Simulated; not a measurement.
**Relaxing K3F**

The calculation used DFT PBE, scalar-relativistic, plane waves, PAW. Cutoff 420 eV, Γ-centred k mesh, Gaussian smearing, no spin polarisation in the final step.

K3F was placed on the anti-BiF3 (D0_3) structure type (Fm-3m, No. 225), with F in place of Bi, K in place of F, at a guessed volume.

```xyz
4
Lattice="0.0000 4.0987 4.0987 4.0987 0.0000 4.0987 4.0987 4.0987 0.0000" Properties=species:S:1:pos:R:3 pbc="T T T"
K     4.0987    4.0987    4.0987
K     2.0494    2.0494    2.0494
K     6.1481    6.1481    6.1481
F     0.0000    0.0000    0.0000
```

Cell and atoms relax at zero pressure; the relaxation can't lower the symmetry of the start.

The zero of energy is the elements' standard structures at the same level (F₂ as a molecule); no fitted shifts are applied.

(1) What does it relax into?

(2) What are its volume, energy, density and gap?

Results:

(1) It keeps Fm-3m (No. 225). The result has the BiF3 (D0_3) structure. Conventional cell: a = 9.109 Å. Around K on Wyckoff site b (1 atom of the primitive cell) lie 8 K at 3.94 Å and 6 F at 4.55 Å; K on Wyckoff site c (2 atoms of the primitive cell) is coordinated by 4 F at 3.94 Å, 4 K at 3.94 Å and 6 K at 4.55 Å; F has 8 K at 3.94 Å and 6 K at 4.55 Å.

Space group Fm-3m (No. 225). a = 9.109 Å, b = 9.109 Å, c = 9.109 Å, α = 90.00°, β = 90.00°, γ = 90.00°
| atom | site | symmetry | x | y | z |
| --- | --- | --- | --- | --- | --- |
| K | 4b | m-3m | 0.5000 | 0.0000 | 0.0000 |
| K | 8c | -43m | 0.2500 | 0.7500 | 0.7500 |
| F | 4a | m-3m | 0.0000 | 0.0000 | 0.0000 |

(2) The volume per atom is 47.23 Å³. The density is 1.20 g/cm³ and the energy over the elements is -0.68 eV/atom. The gap on the 10×10×10 mesh is 0 eV (a metal).

The final run used a 10×10×10 mesh on its 4-atom cell and 0.10 eV smearing. The k mesh leaves about 4 meV/atom of noise in metals. A structure relaxed within its symmetry needn't be a true minimum. The steps took about 40 core-seconds in all.

Cost: 3 runs of about 0.71 core-minutes in all, on Intel Xeon 6975P-C (Granite Rapids) (shared hosts).